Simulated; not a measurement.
Eigenvalues along a path: AlN (zincblende type)

```
Al N
1.0
     0.00000    1.80375    1.80375
     1.80375    0.00000    1.80375
     1.80375    1.80375    0.00000
Al N
1 1
Direct
  0.00000 0.00000 0.00000
  0.25000 0.25000 0.25000
```

The cell comes from a relaxation on PAW files under the same functional, begun from a prototype that needn't be the stable phase.

All numbers are PBE results (scalar-relativistic) from the program, with a Γ-centred 17×17×17 k mesh, Fermi–Dirac smearing of 0.08 eV, no spin polarisation. Methods: LAPW: all electrons, basis error target 1 meV/atom.

This run: volume at 0.55 of the series' base cell.

Path points, in fractions of the reciprocal vectors: Γ (0.000, 0.000, 0.000), X (-0.500, -0.500, 0.000), U (-0.375, -0.375, 0.250), K (-0.375, 0.000, 0.375), L (0.000, 0.000, 0.500), W (-0.500, -0.250, 0.250). The distance column jumps between branches of the path. Levels in eV from the valence-band top; bands 6 to 10, counted from the lowest band of the run. The gap is 3.30 eV, the pressure 357.3 GPa.

```
# k(1/Å) point b6 b7 b8 b9 b10
0.000 Γ -19.04 -0.06 -0.06 -0.06 10.31
0.218 - -18.90 -0.38 -0.17 -0.17 10.60
0.435 - -18.49 -1.21 -0.46 -0.46 11.07
0.653 - -17.81 -2.29 -0.87 -0.87 10.54
0.871 - -16.92 -3.48 -1.31 -1.31 8.60
1.089 - -15.85 -4.69 -1.71 -1.71 6.46
1.306 - -14.73 -5.86 -2.02 -2.02 4.75
1.524 - -13.76 -6.84 -2.22 -2.22 3.66
1.742 X -13.34 -7.26 -2.29 -2.29 3.30
1.819 - -13.34 -7.24 -2.38 -2.28 3.38
1.896 - -13.33 -7.19 -2.64 -2.26 3.60
1.973 - -13.31 -7.11 -3.01 -2.21 3.94
2.050 - -13.30 -7.01 -3.46 -2.14 4.34
2.127 - -13.29 -6.87 -3.93 -2.06 4.78
2.204 - -13.29 -6.72 -4.40 -1.96 5.25
2.281 - -13.31 -6.56 -4.83 -1.85 5.73
2.357 U -13.35 -6.41 -5.17 -1.72 6.22
3.424 K -13.35 -6.41 -5.17 -1.72 6.22
3.655 - -13.72 -6.49 -5.11 -1.29 7.73
3.886 - -14.51 -6.46 -4.20 -0.82 9.31
4.117 - -15.59 -5.78 -3.14 -0.41 10.86
4.348 - -16.70 -4.64 -2.10 -0.13 11.93
4.579 - -17.67 -3.23 -1.22 -0.01 11.94
4.810 - -18.42 -1.76 -0.57 -0.01 11.33
5.041 - -18.88 -0.55 -0.19 -0.04 10.64
5.271 Γ -19.04 -0.06 -0.06 -0.06 10.31
5.460 - -18.94 -0.43 -0.08 -0.08 10.54
5.649 - -18.62 -1.41 -0.13 -0.13 11.07
5.837 - -18.12 -2.77 -0.20 -0.20 11.66
6.026 - -17.44 -4.29 -0.29 -0.29 12.13
6.214 - -16.63 -5.84 -0.37 -0.37 12.47
6.403 - -15.77 -7.26 -0.44 -0.44 12.75
6.591 - -15.03 -8.35 -0.49 -0.49 13.03
6.780 L -14.72 -8.78 -0.50 -0.50 13.20
6.934 - -14.67 -8.71 -0.71 -0.55 12.78
7.088 - -14.54 -8.50 -1.28 -0.71 11.35
7.242 - -14.32 -8.16 -2.08 -0.99 10.05
7.396 - -14.05 -7.70 -2.96 -1.43 9.01
7.550 - -13.75 -7.14 -3.79 -2.02 8.24
7.703 - -13.46 -6.53 -4.43 -2.73 7.74
7.857 - -13.25 -6.04 -4.67 -3.50 7.47
8.011 W -13.17 -5.89 -4.43 -4.08 7.38
8.120 - -13.18 -6.00 -4.30 -4.02 7.21
8.229 - -13.20 -6.24 -3.97 -3.87 6.73
8.338 - -13.23 -6.52 -3.63 -3.58 6.05
8.447 - -13.26 -6.77 -3.32 -3.19 5.29
8.556 - -13.29 -6.97 -2.98 -2.83 4.54
8.664 - -13.32 -7.13 -2.64 -2.54 3.90
8.773 - -13.33 -7.22 -2.39 -2.36 3.46
8.882 X -13.34 -7.26 -2.29 -2.29 3.30
```

The run behind this (2 atoms in its input) took 18 s of wall time on one thread of Intel Xeon 6975P-C (Granite Rapids), with a peak memory of 0.43 GiB. The command was `dft run input.yaml --threads 1 --pin off --max-ram 2048MiB --backend cpu --events-out ev --progress --plain --runs-dir out`. The host was shared, so the time is rough. The program was a development build.
